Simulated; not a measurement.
input.yaml

```yaml
crystal:
  lattice:
    - [2.947306086, 0.0, 0.0]
    - [-1.473653043, 2.5524419432, 0.0]
    - [0.0, 0.0, 30.0]
  atoms:
    - { symbol: Ta, position: [0.3333333333, 0.6666666667, 0.5393068332] }
    - { symbol: Ta, position: [0.6666666667, 0.3333333333, 0.4606931668] }
    - { symbol: "N", position: [0.0, 0.0, 0.5] }
  periodic: [true, true, false]
basis:
  ecutwfc: 420
kpoints:
  mp_grid: { grid: [18, 18, 1] }
  band_path:
    path:
      - [0, 0, 0]
      - [0.5, 0, 0]
      - [0.3333333333333, 0.3333333333333, 0]
      - [0, 0, 0]
    npoints: 8
hamiltonian:
  xc: pbe
  dispersion: d3bj
scf:
  occupations: { method: gaussian, width: 0.1 }
output:
  forces: true
  stress: true
  eigenvalues: true
  write_density: true
  write_potential: true
  elf: true
  volumetric_format: npy
relax:
  adjacent_minimum: "off"
  f_tol: 0.01
  max_steps: 40
```

Launched with
```bash
dft run input.yaml --threads 1 --pin off --max-ram 2560MiB --backend cpu --events-out ev --progress --plain --runs-dir out
```

Method: DFT PBE+D3(BJ), scalar-relativistic, plane waves, PAW.

Part of what the program printed, abridged (final results; tables in files aren't shown):

```
WARN: The input density's exchange-correlation potential varies sharply where the density is thin. Do not read a vacuum level from v_tot or v_xc, or from such a field of the output density. On a cell that repeats whose density bears no net charge and no dipole along the vacuum's axis use v_es (v_loc + v_h of the components); under efield.dipole_correction with no amplitude use v_es + v_field, which holds any external_charges[].barrier, or the levels of the report's work_function block, which leave it out; under a non-zero efield.amplitude the vacuum is tilted and has no level; on a cell that repeats and bears such a dipole with no correction it is tilted too, and efield.dipole_correction wit ...
SCF converged after 4 iterations
Free energy (F): -20248.602720 eV
Harris-Foulkes:  -20248.602720 eV  (|F-HF|=9.62e-8)
Internal energy: -20248.575327 eV  (E = F + TS)
E sigma→0 (E₀):  -20248.589024 eV
Entropy (-TS):   -0.027394 eV (-9.131 meV/atom)
Fermi energy:    -5.091110 eV
--- Per-component energies (eV) ---
  E_band       = -928.748605
  E_kinetic    = 862.977211
  E_local      = -70314.281268  (includes V_loc(G=0)·N_el)
  E_nonlocal   = 73.780246
  E_hartree    = 34588.253055
  E_xc         = -495.871070
  E_vxc        = -482.965403  (∫ρ·V_xc dr)
  E_paw        = -16920.320341  (= ΣΔE_a)
  E_vpaw       = -244.759820  (= ΣTr[D̂ρ^β])
  E_aug_tail   = 0.000416  (compensation charges beyond the density's cutoff)
  E_ewald      = 31957.800558
  E_disp       = -0.914135  (pairwise vdW)
  E_smearing   = -0.027394  (= −TS)
--- Forces (eV/Å), atoms counted from 1 ---
  atom   1  Ta     0.00000000     0.00000000    -0.00012714
  atom   2  Ta     0.00000000     0.00000000     0.00012714
  atom   3  N      0.00000000     0.00000000     0.00000000
--- 2D stress c σ (N/m, compression-positive) ---
       -0.694296       0.000000       0.000000
        0.000000      -0.694296       0.000000
        0.000000       0.000000       0.000000
  P = ½ c Tr σ = -0.6943 N/m
--- Band table (eV; the first three rows and the last of 37) ---
  k-point 0: bands = ["-73.3464", "-73.3244", "-40.3606", "-39.9360", "-39.3509", "-39.3509", "-39.3278", "-39.3278", "-22.1658", "-13.4692", "-10.1049", "-10.1049", "-8.6607", "-5.9516", "-5.9313", "-4.9353", "-4.9353", "-4.2395", "-2.9406", "-2.9406"]
  k-point 1: bands = ["-73.3441", "-73.3225", "-40.3535", "-39.9340", "-39.3810", "-39.3591", "-39.3561", "-39.3327", "-22.1335", "-13.3767", "-10.2884", "-10.1059", "-8.5297", "-6.0472", "-5.8259", "-5.2831", "-4.8319", "-4.0289", "-3.2208", "-3.1457"]
  k-point 2: bands = ["-73.3376", "-73.3168", "-40.3331", "-39.9286", "-39.4669", "-39.4368", "-39.3817", "-39.3477", "-22.0425", "-13.1168", "-10.7180", "-10.1144", "-8.2319", "-6.3241", "-5.7947", "-5.5302", "-4.5275", "-3.8844", "-3.5003", "-3.2771"]
  k-point 36: bands = ["-73.2562", "-73.2562", "-40.0865", "-40.0533", "-40.0533", "-39.9502", "-39.8598", "-39.8598", "-21.1315", "-12.3093", "-12.3093", "-11.2315", "-5.8716", "-5.8487", "-5.8487", "-5.1525", "-2.5515", "-2.5515", "-2.4012", "-2.4012"]
--- Relaxed structure (7 steps of the walk, 7 accepted, 0 SCFs on fresh bases) ---
  F+E_penalty+E_count = -20248.60272027 eV   max|allowed force component| = 1.271e-4 eV/Å
  cell:  # Å, volume = 225.6848 Å³
    - [2.94730608, 0.0, 0.0]
    - [-1.47365304, 2.55244194, 0.0]
    - [0.0, 0.0, 30.0]
  atoms:
    - { symbol: Ta, position: [0.33333333, 0.66666666, 0.54489467] }
    - { symbol: Ta, position: [0.66666666, 0.33333333, 0.45510532] }
    - { symbol: N, position: [0.0, 0.0, 0.5] }
```

The relaxation met its thresholds.

It took 72 s on 1 thread of Arm Neoverse V2 (shared host), peak memory 0.49 GiB.

Spin-orbit coupling is left out, which matters for the bands of heavy elements. Spin polarisation was left out, and a magnetic state may lie lower.